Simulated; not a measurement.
**Two states of Cs$_{2}$MnF$_{6}$**

```yaml
crystal:
  lattice:
    - [0.00000, 4.46541, 4.46541]
    - [4.46541, 0.00000, 4.46541]
    - [4.46541, 4.46541, 0.00000]
  atoms:
    - { symbol: F, position: [0.80800, 0.19200, 0.19200] }
    - { symbol: F, position: [0.19200, 0.80800, 0.19200] }
    - { symbol: F, position: [0.19200, 0.80800, 0.80800] }
    - { symbol: F, position: [0.80800, 0.19200, 0.80800] }
    - { symbol: F, position: [0.19200, 0.19200, 0.80800] }
    - { symbol: F, position: [0.80800, 0.80800, 0.19200] }
    - { symbol: Mn, position: [0.00000, 0.00000, 0.00000] }
    - { symbol: Cs, position: [0.25000, 0.25000, 0.25000] }
    - { symbol: Cs, position: [0.75000, 0.75000, 0.75000] }
```

Single point with PBE. Cutoff 420 eV, PAW datasets, 5×5×5 Γ-centred k mesh, fermi-dirac filling (width 0.0318 eV).

State A: Mn7 up (collinear spin). State B: no moments (no spin polarisation).

Which state is lower, and how do they differ?

State A is lower by 224.6 meV an atom at zero smearing; in free energy at this smearing B lies +218.1 meV an atom from A.

| state | free energy (meV/atom) | largest moment in a small sphere (μB) | net moment (μB/cell) | gap on mesh (eV) | pressure (GPa) | largest force (eV/Å) |
| --- | --- | --- | --- | --- | --- | --- |
| A | 0.0 | 2.22 | 3.00 | 2.64 | 11.8 | 3.56 |
| B | 218.1 | 0.00 | 0.00 | metal | 11.3 | 3.47 |

Origin: a known structure type with other elements, at an estimated volume, so it need not be a known compound. Caveats: the exchange-correlation potential is rough where the density is thin; atoms or cell far from equilibrium; odd electron count without spin polarisation, so a magnetic state may lie lower; the Fermi level lies in a narrow band between gaps, which spin or distortion may split.

Cost: of two timed runs behind this (inputs of 9 atoms), the shorter took 58 s of wall time and the longer 80 s, on 2 threads (processor not recorded). The program was a development build.
